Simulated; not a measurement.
# What settings do to one calculation: O started on a Se site in 1T monolayer ZrSe2, 12 atoms, charge 0

unnamed code (PAW, plane waves), atoms fixed. The base input:

```yaml
crystal:
  lattice:
    - [7.478108, 0.000000, 0.000000]
    - [-3.739054, 6.476232, 0.000000]
    - [0.000000, 0.000000, 18.000000]
  atoms:
    - { symbol: Zr, position: [0.001084, 0.012789, 0.506949] }
    - { symbol: Zr, position: [0.010313, 0.502985, 0.497570] }
    - { symbol: Zr, position: [0.514357, 0.011897, 0.496940] }
    - { symbol: Zr, position: [0.482538, 0.487659, 0.494115] }
    - { symbol: O, position: [0.159828, 0.337661, 0.581499] }
    - { symbol: Se, position: [0.144739, 0.814830, 0.593541] }
    - { symbol: Se, position: [0.665026, 0.332211, 0.589900] }
    - { symbol: Se, position: [0.680650, 0.840489, 0.587252] }
    - { symbol: Se, position: [0.344991, 0.165423, 0.419799] }
    - { symbol: Se, position: [0.315909, 0.667038, 0.421880] }
    - { symbol: Se, position: [0.821213, 0.147785, 0.408254] }
    - { symbol: Se, position: [0.835345, 0.664199, 0.411474] }
kpoints:
  mp_grid: { grid: [2, 2, 1] }
hamiltonian:
  xc: pbesol
scf:
  occupations: { method: fermi_dirac, width: 0.01 }
output:
  forces: true
  eigenvalues: true
  stress: true
  populations: true
```

Command:

```sh
dft run in.yaml --threads 7 --pin off --max-ram 13300MiB --runs-dir r --events-out ev --progress --plain
```

It converged in 10 iterations and 3.9 s of wall time on 7 threads of a Neoverse-V2 processor, on a host shared with other runs; peak host memory 2.1 GiB; largest force component 4.69 eV/Å, pressure -0.69 GPa. The cutoff was the default, 420 eV. The base isn't a converged reference: it has few k points, and its atoms are unrelaxed. Each run below changes the keys shown and caps the iterations.

```csv
run,changed,ending,iterations,free energy less the base (meV per atom),rms change of forces (eV/Å),change of pressure (GPa),"wall time (s, shared host)"
1,"initial_magnetization 1, max_iter 100",converged,12,0.0,0.000,0.00,8.3 CPU
2,"initial_magnetization 1, max_iter 50",converged,12,0.0,0.000,0.00,8.5 CPU
3,"ecutwfc 400 eV, max_iter 70",converged,10,0.9,0.001,0.00,3 CPU
4,"mixing algorithm broyden, max_iter 90",converged,9,0.0,0.000,0.00,3 CPU
5,"dr2_threshold 1e-05, initial_magnetization 4, xc_grid 1 (2 is the default), max_iter 80",converged,12,0.0,0.001,0.00,8.3 CPU
6,"initial_magnetization 8, max_iter 80, total_charge -1",converged,13,other zero,0.313,-0.01,10 CPU
```

«Other zero»: another functional, charge or dispersion term moves the zero of energy, so the difference says nothing of accuracy.

Question: Which changes leave the result alone, and which of the same physical model moves the forces most?

Answer: The forces move by under 0.002 eV/Å in runs 1, 2, 3, 4, 5. Among the runs with the same functional, charge and dispersion term, none moves them by over 0.01 eV/Å.
